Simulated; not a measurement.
Fluorite CdBr₂, relaxed with r2SCAN. Space group Fm-3m (No. 225), cubic; a = 6.941 Å in the conventional setting, 27.86 Å³ an atom. Cd is surrounded by 8 Br at 3.01 Å; Br is surrounded by 4 Cd at 3.01 Å.

The axes x, y and z are those of this cell:
```
Cd Br
1.0
     0.00000    3.47043    3.47043
     3.47043    0.00000    3.47043
     3.47043    3.47043    0.00000
Cd Br
1 2
Direct
  0.00000 0.00000 0.00000
  0.25000 0.25000 0.25000
  0.75000 0.75000 0.75000
```

Unstrained: With PBE the valence top lies at X and the conduction bottom at Γ, 0.314 eV higher; the smallest vertical gap, at Γ, is 1.230 eV. The r2SCAN gap is indirect, 0.925 eV (X to Γ), below the direct gap of 1.854 eV at Γ. With HSE06 the valence top lies at X and the conduction bottom at Γ, 1.408 eV higher; the smallest vertical gap, at Γ, is 2.394 eV. Meshes: PBE 6×6×6, r2SCAN 6×6×6, HSE06 4×4×4. Strains are changes of length per length. After each strain the atoms were relaxed again with r2SCAN within the symmetry that the strain leaves, so tilts or polar shifts that break it weren't tested; points keep the names that they have in the unstrained zone. Note: simulated data, non-magnetic, for a generated structure that need not be the stable one.

Question: Estimate what uniaxial +5.95 % along x, other directions held does to the gap.

Answer: PBE: gap 0.31 before, 0 after (eV); it has closed. r2SCAN: the gap goes from 0.925 to 0.569 eV (-0.356 eV); the edges move from X → Γ to W → Γ. HSE06: the gap goes from 1.408 to 1.051 eV (-0.357 eV). The r2SCAN energy rises by 29.6 meV an atom.

Question: One strain changed the r2SCAN stress by xx -2.59, yy -2.59, zz -0.50 GPa (compression positive) and the gap by -0.233 eV (PBE), -0.262 eV (r2SCAN), -0.264 eV (HSE06). Which kind of strain was it, and roughly how large?

Answer: Biaxial +2.4 % in x and y, z held. The pattern of the stress gives the kind; the size needs the stiffness, so it is an estimate.

The runs are scalar-relativistic, without spin-orbit coupling.

The meshes of the hybrids are coarse, so their gaps aren't converged to the digits shown.

Wall times with 3 atoms in the input: PBE single point (3 runs), 0.6 to 8 s each; r2SCAN single point (3 runs), 1.4 to 15 s each; HSE06 single point (3 runs), 12 s to 3.9 min each. They ran on 2 to 4 threads (processor not recorded). Each time covers all that its run computed. The program was a development build.
